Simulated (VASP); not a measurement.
Write the native input for VASP 6.6.1 that does the following.

| Quantity | Value |
| --- | --- |
| Task | relaxation of the atoms |
| Functional | PBE |
| Potentials or basis | VASP PAW PBE potentials, release 64 (Mg, Se) |
| Cutoff | 230 eV |
| k mesh | 7 × 7 × 1 |
| Occupations | gaussian, width 0.03 eV |
| Spin | no spin polarisation |
| Dipole correction | yes |
| Further INCAR settings | ALGO = Normal; EDIFF = 1e-06; IBRION = 2; EDIFFG = -0.01; NSW = 90 |

The structure of MgSe lies in POSCAR:

```
MgSe
1.0
    3.8863154800      0.0000000000      0.0000000000
    0.0000000000      3.8863154800      0.0000000000
    0.0000000000      0.0000000000     22.2441200000
Mg Se
4 4
Direct
    0.0000000000      0.0000000000      0.3146899000
    0.5000000000      0.5000000000      0.4382299700
    0.0000000000      0.0000000000      0.5617700300
    0.5000000000      0.5000000000      0.6853101000
    0.5000000000      0.5000000000      0.3146899000
    0.0000000000      0.0000000000      0.4382299700
    0.5000000000      0.5000000000      0.5617700300
    0.0000000000      0.0000000000      0.6853101000
```

The cell was built by a generator and needn't be a form met in nature.

One way to write it, as run:

INCAR

```
  PREC = Accurate
  ENCUT = 230
  EDIFF = 1E-6
  ISMEAR = 0
  SIGMA = 0.03
  LREAL = F
  LASPH = T
  NELM = 120
  ALGO = Normal
  ISIF = 2
  LWAVE = F
  LCHARG = F
  LDIPOL = T
  IDIPOL = 3
  DIPOL = 0.5 0.5 0.500
  GGA = PE
  IBRION = 2
  NSW = 90
  EDIFFG = -0.01
  KPAR = 2
```

KPOINTS

```
Automatic mesh
0
Gamma
  7 7 1
```

Potentials or basis: VASP PAW PBE potentials, release 64 (Mg, Se).

The run is started by

```sh
$ cat potpaw_PBE.64/Mg/POTCAR potpaw_PBE.64/Se/POTCAR > POTCAR
$ mpirun -np 2 vasp_std > vasp.out
```

Results of the run:

```json
{
 "Energy gained by relaxing": "22.0 meV/atom",
 "Ionic steps": "9",
 "Largest force after relaxing": "0.005 eV/Å",
 "Band gap on the k mesh": "2.19 eV, indirect (least direct gap 2.27 eV)"
}
```

Wall time 2.3 min on 2 MPI ranks on Intel(R) Xeon(R) Platinum 8375C CPU @ 2.90GHz (Ice Lake) (shared host), peak memory 0.19 GiB a rank.
